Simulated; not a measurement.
Level of theory: DFT PBE+D3(BJ), scalar-relativistic, plane waves, PAW. Settings: cutoff 420 eV, Γ-centred meshes spaced at most about 0.3 Å⁻¹, and about 0.25 Å⁻¹ or finer for metals (2π included), Gaussian smearing. No spin polarisation.

These are static total energies at zero pressure.

Question: Which of these relaxed structures of PF2 is the lowest in energy?
1.

Space group P4_2/mnm (No. 136). a = 4.591 Å, b = 4.591 Å, c = 4.677 Å, α = 90.00°, β = 90.00°, γ = 90.00°
| atom | site | symmetry | x | y | z |
| --- | --- | --- | --- | --- | --- |
| P | 2a | m.mm | 0.0000 | 0.0000 | 0.0000 |
| F | 4f | m.2m | 0.2677 | 0.2677 | 0.0000 |

2.

Space group P-6m2 (No. 187). a = 2.753 Å, b = 2.753 Å, c = 5.892 Å, α = 90.00°, β = 90.00°, γ = 120.00°
| atom | site | symmetry | x | y | z |
| --- | --- | --- | --- | --- | --- |
| P | 1a | -6m2 | 0.0000 | 0.0000 | 0.0000 |
| F | 2h | 3m. | 0.3333 | 0.6667 | 0.2539 |

3.

Space group P6/mmm (No. 191). a = 3.788 Å, b = 3.788 Å, c = 2.723 Å, α = 90.00°, β = 90.00°, γ = 120.00°
```tsv
atom	site	symmetry	x	y	z
P	1b	6/mmm	0.0000	0.0000	0.5000
F	2d	-6m2	0.3333	0.6667	0.5000
```

Answer: 3. The next of these, cell 1, lies 96 meV/atom higher. Counting F atoms around P (those within 1.25 times the shortest such distance or 1.15 times the sum of covalent radii; the shortest distance is added where it is long for a bond): cell 3 has P 6 from 2.2 Å; cell 1 has P 2; cell 2 has P 6 from 2.2 Å. All come from invented guesses.

In P6/mmm, P-6m2 an odd number of electrons in the primitive cell allows no gap without spin; a larger cell or a magnetic state could open one. A magnetic state wasn't ruled out in cells without spin, among them P6/mmm, P4_2/mnm, P-6m2. Cells relaxed within their symmetry can be saddle points. Some structure types and database cells were kept out of the candidates from the start, so a known form may be missing.
